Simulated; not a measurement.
PbO in the zincblende structure, relaxed with r2SCAN, was run in a plane-wave code under altered settings. All numbers are computed, without spin polarisation but where a row says otherwise.

```yaml
crystal:
  lattice:
    - [0.00000, 2.79878, 2.79878]
    - [2.79878, 0.00000, 2.79878]
    - [2.79878, 2.79878, 0.00000]
  atoms:
    - { symbol: Pb, position: [0.00000, 0.00000, 0.00000] }
    - { symbol: O, position: [0.25000, 0.25000, 0.25000] }
```

The base run's other keys:
```yaml
kpoints:
  mp_grid: { grid: [4, 4, 4] }
hamiltonian:
  xc: hse06
scf:
  occupations: { method: fixed }
  n_extra_bands: 4
```

It takes 15 iterations with 869 plane waves at 420 eV and 8 k points, and leaves a mean stress of +0.39 GPa. The gap over this mesh is 1.047 eV. It ran on 4 threads of Arm Neoverse N1, with other jobs on the host.

Outcomes, with energy and stress as changes against the base:
```csv
setting,outcome,ΔF (meV/atom),Δ mean stress (GPa),gap on the mesh (eV),iterations,wall time
"PBE hybrid, exx coeff 0.3, unscreened",converged,–,-0.4,1.968,15,9.2 s
"PBE hybrid, exx coeff 0.35, omega 0.2078 1/Å",converged,–,-0.7,1.322,14,9.7 s
"PBE hybrid, exx coeff 0.35, unscreened",converged,–,-0.8,2.242,17,9.3 s
"PBE hybrid, exx coeff 0.4, unscreened",converged,–,-1.2,2.521,20,10 s
"scf.exx.q_mesh: [5, 5, 5]",refused,–,–,–,–,1.7 s
scf.n_extra_bands: 0,converged,0.0,0.0,1.047,14,9.4 s
```
A dash marks a value that wasn't obtained or can't be compared. Stress is positive in compression. The base took 9.6 s.

- PBE hybrid, exx coeff 0.3, unscreened. That is 30 % exact exchange, at all ranges, against HSE06's 25 % screened at 0.208 1/Å. The mean stress moves by -0.4 GPa and the gap on the mesh by +0.921 eV (to 1.968). Totals of different functionals aren't comparable.
- PBE hybrid, exx coeff 0.35, omega 0.2078 1/Å. That is 35 % exact exchange, screened with ω = 0.2078 1/Å, against HSE06's 25 % screened at 0.208 1/Å. The mean stress moves by -0.7 GPa and the gap on the mesh by +0.275 eV (to 1.322). Totals of different functionals aren't comparable.
- PBE hybrid, exx coeff 0.35, unscreened. That is 35 % exact exchange, at all ranges, against HSE06's 25 % screened at 0.208 1/Å. The mean stress moves by -0.8 GPa and the gap on the mesh by +1.195 eV (to 2.242). Totals of different functionals aren't comparable.
- PBE hybrid, exx coeff 0.4, unscreened. That is 40 % exact exchange, at all ranges, against HSE06's 25 % screened at 0.208 1/Å. The mean stress moves by -1.2 GPa and the gap on the mesh by +1.473 eV (to 2.521). Totals of different functionals aren't comparable.
- scf.exx.q_mesh: [5, 5, 5]. The input is refused before any iteration. Error: invalid value for `scf.exx.q_mesh`: must divide elementwise kpoints.mp_grid.grid

Within 1 meV an atom, 0.1 GPa and 0.005 eV of the base stay: scf.n_extra_bands: 0.

Spin-orbit coupling is left out; in compounds of Pb, Bi, Tl or Hg it can lower a gap by up to about 1 eV, split its edges or invert the bands.

The program warns that its thresholds are loose for a hybrid's stress.

The meshes of the hybrids are coarse, so their gaps aren't converged to the digits shown.
